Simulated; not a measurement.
# What a trial cell of SnGe₃ relaxes into

Method: DFT PBE, scalar-relativistic, plane waves, PAW. Cutoff 420 eV, Gaussian smearing, Γ-centred meshes. Cell and atoms relax first on a coarse mesh, the cell is then made exact in the group found at 0.06 to 0.08 Å, and last on a converged mesh; the steps can't lower the symmetry of their start. No spin polarisation.

The guess for SnGe₃ was proposed by analogy with related compounds (I-42d, No. 122). Its size is a guess.

```
Sn Ge
1.0
    -2.93500    2.93500    5.87000
     2.93500   -2.93500    5.87000
     2.93500    2.93500   -5.87000
Sn Ge
2 6
Direct
  0.00000 0.00000 0.00000
  0.75000 0.25000 0.50000
  0.25000 0.75000 0.50000
  0.87500 0.39500 0.02000
  0.37500 0.85500 0.98000
  0.50000 0.50000 0.00000
  0.60500 0.62500 0.48000
  0.14500 0.12500 0.52000
```

Formation energies are uncorrected and refer to the elements' standard structures at the same level. The references include grey tin.

Task: Which structure results?

Result: The symmetry stays I-42d (No. 122). The volume per atom grows by 6.0 %, from 25.3 to 26.8 Å³. The shortest distance goes from 2.48 Å (Ge–Ge) to 2.51 Å (Ge–Ge). Conventional cell: a = 5.996 Å, c = 11.929 Å. Sn has 4 Ge at 2.68 Å; around Ge on a site of symmetry -4 lie 4 Ge at 2.51 Å; Ge on a site of symmetry 2 has 2 Ge at 2.51 Å and 2 Sn at 2.68 Å.

```cif
data_structure
_symmetry_space_group_name_H-M 'I-42d'
_symmetry_Int_Tables_number 122
_cell_length_a 5.9957
_cell_length_b 5.9957
_cell_length_c 11.9295
_cell_angle_alpha 90.000
_cell_angle_beta 90.000
_cell_angle_gamma 90.000
_cell_volume 428.85
loop_
_atom_site_label
_atom_site_type_symbol
_atom_site_symmetry_multiplicity
_atom_site_Wyckoff_symbol
_atom_site_fract_x
_atom_site_fract_y
_atom_site_fract_z
_atom_site_occupancy
Sn1 Sn 4 a 0.00000 0.00000 0.00000 1
Ge1 Ge 4 b 0.50000 0.00000 0.25000 1
Ge2 Ge 8 d 0.27463 0.75000 0.12500 1
```

Task: How does it come out in energy, and is it a metal?

Result:

- Formation energy: +0.02 eV/atom
- Gap on the 8×8×8 mesh of the 8-atom cell: 0 eV (the bands overlap slightly)

The formation energy is too near zero to say whether this cell lies below the elements.

The last run used Gaussian smearing of 0.10 eV. The zero gap may come from the functional, which often closes small gaps. A later test with randomly moved atoms came back to the same energy, though modes that don't fit the test's cell weren't probed.

Of two of the runs behind this (PBE cell relaxation; inputs of 8 atoms), the shorter took 83 s of wall time and the longer 6.6 min, on one thread of Arm Neoverse V1. Launch command: `dft run input.yaml --threads 1 --pin off --max-ram 2560MiB --backend cpu --events-out ev --progress --plain --runs-dir out`. The hosts were shared, and the program was a development build.
